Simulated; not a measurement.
All numbers below come from an electronic-structure code, DFT PBE, scalar-relativistic, plane waves, PAW. Cutoff 420 eV, Γ-centred meshes of about 0.25 Å⁻¹ or finer for metals and 0.3 Å⁻¹ for insulators (2π included), Gaussian smearing. Collinear spin where magnetic atoms keep a moment.

Relaxed structures of TaBiO, with energies over the first row. Coordination counts O atoms around Bi and Ta (those within 1.25 times the shortest such distance or 1.15 times the sum of covalent radii, 1.27 where that leaves under three; the shortest distance is added where it exceeds 1.18 times the sum of covalent radii).

```
#    form               sites  V (Å³/atom)           coordination  ΔE (meV/atom)                             moments
1  P4/nmm  Ta 2c; Bi 2c; O 2a         20.2  Ta 4, Bi 4 from 3.6 Å              0  ferromagnetic moments up to 0.2 μB
2    P3m1  Ta 1b; Bi 1a; O 1c         20.5  Ta 3, Bi 6 from 3.9 Å             56                          no moments
3    Pnma  Ta 4c; Bi 4c; O 4c         19.3  Ta 3, Bi 6 from 3.3 Å             85                          no moments
```

A further structure, relaxed alike (no moments):

```yaml
crystal:
  lattice:
    - [6.02710, 0.00000, 0.00000]
    - [0.00000, 5.70589, 0.00000]
    - [-0.01567, 0.00000, 6.97663]
  atoms:
    - { symbol: Ta, position: [0.86369, 0.07270, 0.14063] }
    - { symbol: Ta, position: [0.13631, 0.57270, 0.35937] }
    - { symbol: Ta, position: [0.13631, 0.92730, 0.85937] }
    - { symbol: Ta, position: [0.86369, 0.42730, 0.64063] }
    - { symbol: Bi, position: [0.41096, 0.27275, 0.10031] }
    - { symbol: Bi, position: [0.58905, 0.77275, 0.39969] }
    - { symbol: Bi, position: [0.58905, 0.72725, 0.89969] }
    - { symbol: Bi, position: [0.41096, 0.22725, 0.60031] }
    - { symbol: O, position: [0.92176, 0.28271, 0.36582] }
    - { symbol: O, position: [0.07824, 0.78272, 0.13418] }
    - { symbol: O, position: [0.07824, 0.71728, 0.63418] }
    - { symbol: O, position: [0.92176, 0.21729, 0.86582] }
```

**Question.** Where does it fall in the ranking, and at what energy?

**Answer.** It falls between rows 2 and 3, 68 meV/atom above row 1, with space group P2_1/c (No. 14) and 20.0 Å³/atom. Counting O atoms around Bi and Ta, this cell has Ta 3, Bi 6 from 3.4 Å and row 1 has Ta 4, Bi 4 from 3.6 Å. Ta is surrounded by 3 O at 2.01–2.12 Å, 1 Ta at 2.69 Å, 3 Bi at 2.97–3.07 Å, 1 Bi at 3.50 Å and 2 Ta at 3.63 Å; Bi has 3 Ta at 2.97–3.07 Å, 1 Bi at 3.14 Å, 6 O at 3.38–3.59 Å, 5 Bi at 3.50–3.69 Å and 1 Ta at 3.50 Å; O is surrounded by 3 Ta at 2.01–2.12 Å, 5 O at 3.25–3.51 Å and 6 Bi at 3.38–3.59 Å.

For metals, differences of a few meV/atom aren't resolved. No dispersion correction is applied, so the spacing and binding between layers, chains or molecules are poorly described (P4/nmm, P3m1), and this can change margins and order among such cells. Spin–orbit coupling, which can matter for Bi and Ta, is left out. A magnetic state wasn't ruled out in cells without spin, among them Pnma. The magnetic state reached may not be the lowest. Trial moments fell under 0.15 μB along the way in P3m1; another start might hold them. With atoms moved at random, row 2 ended within 5 meV/atom of its own energy, in a cell of lower symmetry. Other cells relaxed within their symmetry can be saddle points. Some types were kept out of the candidates beforehand, so the set may lack a known form.

Wall time of the runs, where recorded: PBE single point (4 runs, 3 to 12 atoms), 13 s to 1.7 min each on one thread; PBE cell relaxation (4 runs, 3 to 12 atoms), 1.9 to 17 min each on one thread; PBE phonon run, 15 min on 3 threads. They ran on Arm Neoverse V2. Launch command of the longest: `dft run input.yaml --threads 1 --pin off --max-ram 2560MiB --backend cpu --events-out ev --progress --plain --runs-dir out`. Each time covers all that its run computed. The hosts were shared with other jobs. The program was a development build.
